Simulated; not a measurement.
**RhSb in the rocksalt structure**

The computed numbers are results of r²SCAN, scalar-relativistic (no spin polarisation) in a plane-wave PAW code at 500 eV, Γ-centred 12×12×12 mesh, 0.05 eV Gaussian smearing. The datasets are the program's generated set soft_2.

```
Rh Sb
1.0
     0.00000    2.69268    2.69268
     2.69268    0.00000    2.69268
     2.69268    2.69268    0.00000
Rh Sb
1 1
Direct
  0.50000 0.50000 0.50000
  0.00000 0.00000 0.00000
```

The start was a prototype's sites filled with these elements. The Crystallography Open Database lists the compound in space group Pnma, so this is a trial structure.

The cell above was scaled in volume, its shape and atoms being fixed by the lattice's symmetry. Energies are counted from the cell above.

```csv
V (Å³/atom),ΔE (meV/atom),P from the stress (GPa)
18.742,14.11,6.05
19.133,3.40,2.84
19.523,0.00,0.00
19.914,3.10,-2.52
20.304,11.98,-4.77
20.890,34.78,-7.69
```

Q: Do the energies and the pressures agree? Compare −ΔE/ΔV between neighbouring points (1 meV/Å³ = 0.1602 GPa) with the mean of their pressures.

A: 
| interval (Å³/atom) | −ΔE/ΔV (GPa) | mean P (GPa) |
| --- | --- | --- |
| 18.74 to 19.13 | 4.4 | 4.4 |
| 19.13 to 19.52 | 1.4 | 1.4 |
| 19.52 to 19.91 | -1.3 | -1.3 |
| 19.91 to 20.30 | -3.6 | -3.6 |
| 20.30 to 20.89 | -6.2 | -6.2 |
They differ by 0.05 GPa at most.

Q: What do the two routes give for V0, B0 and B0′?

A: A third-order Birch–Murnaghan fit of the energies: V0 = 19.52 Å³/atom, B0 = 133 GPa, B0′ = 4.8. A polynomial of P in ln V, with B = −dP/d ln V at P = 0: V0 = 19.52 Å³/atom, B0 = 134 GPa, B0′ = 4.9.

B0·V0 = 133.2 GPa × 19.52 Å³ = 16.23 eV/atom sets the scale: near the minimum ΔE ≈ ½ B0 V0 x², with x = V/V0 − 1, and a pressure of 1.3 GPa squeezes the volume by about 1 %. At the ends of the curve: x = −4.0 % predicts 13.0 meV/atom and the run gives 14.1; x = +7.0 % predicts 39.7 meV/atom and the run gives 34.8. The lopsidedness is anharmonic: atoms resist being pushed together more than being pulled apart.

These numbers lack spin–orbit coupling. The run is a metal.

Cost: 6 of the runs behind this (r2SCAN single point; inputs of 2 atoms) took 6.1 to 31 s of wall time each (median 6.3 s), on 2 threads of Arm Neoverse N1. Launch command: `dft run input.yaml --threads 2 --pin off --max-ram 2662MiB --backend cpu --events-out ev --progress --plain --runs-dir out`. The hosts were shared, so the times are rough. The program was a development build.
